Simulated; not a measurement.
## zincblende-structured ThAs

Level of theory: DFT, PBE, scalar-relativistic, no spin polarisation; plane waves to 420 eV with PAW datasets, 10×10×10 k-mesh, Gaussian smearing of 0.05 eV; PAW files: the program's generated set soft_2.

```
Th As
1.0
     0.00000    3.31400    3.31400
     3.31400    0.00000    3.31400
     3.31400    3.31400    0.00000
Th As
1 1
Direct
  0.00000 0.00000 0.00000
  0.25000 0.25000 0.25000
```

This is a trial structure; measured cells of the compound in the Crystallography Open Database are in space group Fm-3m (rock salt).

The cell has space group F-43m (read at 0.01 Å). In it the stress is 0.01, 0.01, 0.01, 0.00, 0.00, 0.00 GPa and the largest force component 0.000 eV/Å. Each change below starts from this cell, without further relaxation. Stress is in GPa, positive in compression, in the order xx, yy, zz, yz, xz, xy; energies are counted from the cell above and are free energies with the smearing's entropy, which match forces and stress in a metal.

Problem. One atom was moved along a Cartesian axis, and these forces appeared. Which atom, and about how far?
```tsv
atom	Fx (eV/Å)	Fy	Fz
Th1	0.000	0.000	0.520
As2	0.000	0.000	-0.520
```

Solution. Atom 2 (As) is moved by 0.08 Å along z; the energy changes by 20.9 meV per cell. Moving the other atom the opposite way is the same thing.

Problem. One atom was moved along a Cartesian axis, and these forces appeared. Which atom, and about how far?
| atom | Fx (eV/Å) | Fy | Fz |
| --- | --- | --- | --- |
| Th1 | 0.000 | 0.000 | -0.782 |
| As2 | 0.000 | 0.000 | 0.782 |

Solution. Atom 1 (Th) is moved by 0.12 Å along z; the energy changes by 46.9 meV per cell. Moving the other atom the opposite way is the same thing.

Problem. A single strain component, atoms carried along, gave the stress 0.03, 0.04, 0.03, 0.00, 0.87, 0.00. Which component, and about how large?

Solution. An engineering strain of -2 % in xz; the energy changes by 4.0 meV per cell.

Problem. What stress follows from an engineering strain of 1 % in xy, atoms carried along?

Solution. 0.01, 0.01, 0.01, 0.00, 0.00, -0.44 GPa; the energy changes by 1.0 meV per cell.
```tsv
atom	Fx (eV/Å)	Fy	Fz
Th1	0.000	0.000	0.108
As2	0.000	0.000	-0.108
```
The change of the stress over the strain gives a clamped-atom stiffness of about 44 GPa for this component.

Problem. All atoms and the cell are disturbed at random:
```xyz
2
Lattice="-0.0091 3.3339 3.3776 3.2852 0.0087 3.3597 3.2970 3.3278 -0.0031" Properties=species:S:1:pos:R:3 pbc="T T T"
Th    0.0396   -0.0049    0.0021
As    1.6037    1.6725    1.6815
```
Give the energy change, the stress and the forces.

Solution. 19.7 meV per cell; stress -0.75, -0.74, -0.90, 1.57, 0.05, 0.06 GPa.
| atom | Fx (eV/Å) | Fy | Fz |
| --- | --- | --- | --- |
| Th1 | -0.437 | -0.007 | -0.016 |
| As2 | 0.437 | 0.007 | 0.016 |

Problem. All atoms and the cell are disturbed at random:
```xyz
2
Lattice="0.0117 3.3901 3.2957 3.3192 0.0090 3.2984 3.3159 3.3896 0.0122" Properties=species:S:1:pos:R:3 pbc="T T T"
Th    0.1421    0.0328    0.0470
As    1.5196    1.6644    1.6046
```
Give the energy change, the stress and the forces.

Solution. 303.0 meV per cell; stress -0.10, 1.56, 1.60, 6.73, 2.22, 2.76 GPa.
```
atom  Fx (eV/Å)      Fy      Fz
 Th1     -1.779  -0.854  -0.896
 As2      1.779   0.854   0.896
```

Spin–orbit coupling, which matters for such heavy elements, is left out. The cell is a metal with an odd number of electrons, and spin polarisation wasn't tried.

Run times: 7 timed runs behind this (PBE single point; inputs of 2 atoms) needed 9.4 to 41 s of wall time each (median 18 s), on 2 threads (processor not recorded). The program was a development build.
